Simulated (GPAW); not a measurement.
CuO in GPAW: convergence with k mesh

Input of the first run (k mesh 3 × 3 × 2); the others differ in this setting and in those tied to it:

File run.py:

```python
from ase.dft.bandgap import bandgap
from ase.io import read, write
from ase.units import GPa
from gpaw import GPAW, PW

atoms = read('CuO.xyz')

calc = GPAW(mode=PW(800),
            xc='PBE',
            kpts={'size': (3, 3, 2), 'gamma': True},
            occupations={'name': 'fermi-dirac', 'width': 0.05},
            nbands=19,
            convergence={'density': 1e-05, 'energy': 1e-05},
            maxiter=100,
            txt='gpaw.txt')
atoms.calc = calc
energy = atoms.get_potential_energy()
forces = atoms.get_forces()
stress = atoms.get_stress()
calc.write('gs.gpw')
write('result.traj', atoms)
print(f'Energy: {energy:.6f} eV')
print('Forces (eV/A):')
print(forces.round(4))
print('Stress (GPa):', (stress / GPa).round(3))
print('Fermi level:', round(calc.get_fermi_level(), 4), 'eV')
print(f'Gap: {bandgap(calc)[0]:.4f} eV, direct: {bandgap(calc, direct=True)[0]:.4f} eV')
```

CuO.xyz

```xyz
2
Lattice="2.8363251093 0.0000000000 0.0000000000 -1.4181625547 2.4563295981 0.0000000000 0.0000000000 0.0000000000 2.7681127800" Properties=species:S:1:pos:R:3 pbc="T T T"
Cu     0.0000000000      0.0000000000      0.0000000000
O      1.4181625548      0.8187765326      1.3840563900
```

Potentials or basis: GPAW PAW data sets (gpaw-data 1.2.1), pw.

The run is started by

```bash
$ OMP_NUM_THREADS=1 python run.py
```

Measurements of this composition are mostly on another form, of space group No. 15.

Hardware: 1 thread of Intel(R) Xeon(R) Platinum 8259CL CPU @ 2.50GHz (Skylake/Cascade Lake), on a shared host.

```csv
k mesh,"energy less the tightest run, at zero smearing (meV/atom)",pressure (GPa),SCF cycles,CPU time (s),peak memory (GiB)
3 × 3 × 2,96.59,0.40,11,7,0.14
4 × 4 × 3,45.90,1.30,11,7.5,0.14
5 × 5 × 4,0.84,0.73,11,8.2,0.14
6 × 6 × 5,-10.68,0.40,11,12,0.15
7 × 7 × 6,4.65,0.72,11,14,0.15
8 × 8 × 7,3.88,0.71,11,20,0.15
10 × 10 × 9,0.10,0.59,11,27,0.17
12 × 12 × 10,0.88,0.64,11,42,0.19
14 × 14 × 13,0.00,0.61,11,83,0.22
```

Against the tightest run, the energy stays within 1 meV/atom from 10 × 10 × 9 on; the pressure stays within 0.1 GPa from 10 × 10 × 9 on. Meshes of other sizes hit other points, so gaps and Fermi surfaces needn't settle smoothly. The tightest run that finished is the yardstick and may itself not be fully converged.

Caveat, for the tightest run too: with this Cu data set, volumes or pressures lay over 1.5 % or 2 GPa off other programs in two to four cells of ten; an odd number of electrons without spin polarisation forces a metal; a magnetic or distorted state may lie lower; the run has no spin polarisation; semilocal functionals often make such compounds metallic where correlation or magnetic order opens a gap, which also shifts bond lengths.
